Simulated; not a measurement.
Nb₃GeP₃S: start and end of a relaxation

A trial structure of Nb₃GeP₃S was built thus: species swapped into a database cell of Li3CuOF3 (P4/mmm, No. 123), with Nb on the Li sites, Ge on the Cu sites, S on the O sites and P on the F sites. Lengths were set from tabulated atomic sizes, so they are only a guess.

POSCAR.start

```
Nb Ge P S
1.0
     3.36961    0.00000    0.00000
     0.00000    3.36961    0.00000
     0.00000    0.00000   10.80355
Nb Ge P S
3 1 3 1
Direct
  0.50000 0.50000 0.26817
  0.00000 0.00000 0.50000
  0.50000 0.50000 0.73183
  0.00000 0.00000 0.00000
  0.00000 0.00000 0.27111
  0.50000 0.50000 0.50000
  0.00000 0.00000 0.72889
  0.50000 0.50000 0.00000
```

Theory: DFT PBE, scalar-relativistic, plane waves, PAW. Cutoff 420 eV, Gaussian smearing, Γ-centred meshes. Cell and atoms relax first on a coarse mesh, the cell is then made exact in the group found at 0.06 to 0.08 Å, and last on a converged mesh; the steps can't lower the symmetry of their start. No spin polarisation.

POSCAR.end

```
Nb Ge P S
1.0
     3.59585    0.00000    0.00000
     0.00000    3.59585    0.00000
     0.00000    0.00000   10.52647
Nb Ge P S
3 1 3 1
Cartesian
  1.7979 1.7979 2.9357
  0.0000 0.0000 5.2632
  1.7979 1.7979 7.5907
  0.0000 0.0000 0.0000
  0.0000 0.0000 2.5309
  1.7979 1.7979 5.2632
  0.0000 0.0000 7.9955
  1.7979 1.7979 0.0000
```

The symmetry stays P4/mmm (No. 123). The volume per atom grows by 11.0 %, from 15.3 to 17.0 Å³. The shortest distance goes from 2.38 Å (Ge–S and Nb–P) to 2.33 Å (Nb–P).

- Volume per atom: 17.01 Å³
- Density: 5.81 g/cm³
- Energy over the elements: −0.52 eV/atom
- Gap on the 8×8×4 mesh of the 8-atom cell: 0 eV (a metal)

The zero of energy is the elements' standard structures at the same level; no fitted shifts are applied. The references include black phosphorus.

The last run used Gaussian smearing of 0.10 eV. The reference forms of P and S are held partly by dispersion forces, which this level lacks. A later test with randomly moved atoms led to a structure 24 meV/atom lower, so this end is a saddle point or a shallow minimum. Another cell of the same search, in P4mm, lies 24 meV/atom lower, so this cell isn't the stable form at this level.

Wall-clock times with 8 atoms in the input, where recorded: PBE single point, 17 s; PBE cell relaxation (4 runs), 16 s to 3.3 min each. They ran on one thread of Intel Xeon Platinum 8488C (Sapphire Rapids). Launch command: `dft run input.yaml --threads 1 --pin off --max-ram 2560MiB --backend cpu --events-out ev --progress --plain --runs-dir out`. This isn't a like-for-like benchmark. The hosts were shared with other jobs. The program was a development build.
